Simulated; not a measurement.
## Energy, volume and coordination in Ge2As

Method: DFT PBE, scalar-relativistic, plane waves, PAW. Settings: cutoff 420 eV, Γ-centred meshes spaced at most about 0.3 Å⁻¹, and about 0.25 Å⁻¹ or finer for metals (2π included), Gaussian smearing. No spin polarisation.

These are static total energies at zero pressure. Rows are sorted by volume; energies count from the lowest form computed. Coordination counts As atoms around Ge (those within 1.25 times the shortest such distance or 1.15 times the sum of covalent radii; a plus sign parts nearer from farther groups; the shortest distance is added where it is long for a bond; a slash parts the counts of unlike sites). The table shows 5 of 9 forms computed.

```
row                       form    source  atoms         coordination  V (Å³/atom)  gap on mesh (eV)  ΔE (meV/atom)
  1                   I4_1/amd  invented      6                 Ge 3         19.7                 0            178
  2                       R-3m  invented      6                 Ge 3         20.5                 0            173
  3                   P6_3/mmc  invented      6                 Ge 3         20.6                 0            187
  4  anti-fluorite type, Fm-3m  invented      3                 Ge 4         22.9                 0              ?
  5                       R-3m  invented      6  Ge 3/3+3 from 4.2 Å         25.4              0.03              0
```

The cell of row 4:

Space group Fm-3m (No. 225). a = 6.497 Å, b = 6.497 Å, c = 6.497 Å, α = 90.00°, β = 90.00°, γ = 90.00°
```tsv
atom	site	symmetry	x	y	z
Ge	8c	-43m	0.2500	0.7500	0.7500
As	4a	m-3m	0.0000	0.0000	0.0000
```

Question: Estimate the missing energy, and say where the row ranks.

Answer: 0.38 eV/atom, which puts it above row 3, the highest in the table. Counting As atoms around Ge, row 4 has Ge 4 and the lowest form (row 5) has Ge 3/3+3 from 4.2 Å. The lowest form (row 5) holds Ge–Ge nets (shortest 2.43 Å); in row 4 the shortest Ge–Ge distance is 3.25 Å.

An observed structure of this formula, if there is one, may be missing.

No dispersion correction is applied, so the spacing and binding between layers, chains or molecules are poorly described (R-3m at 25.4 Å³/atom), and this can change margins and order among such cells. In Fm-3m an odd number of electrons in the primitive cell allows no gap without spin; a larger cell or a magnetic state could open one. Cells relaxed within their symmetry can be saddle points. Some candidate types were left out of the draw beforehand, so a known form may be missing.
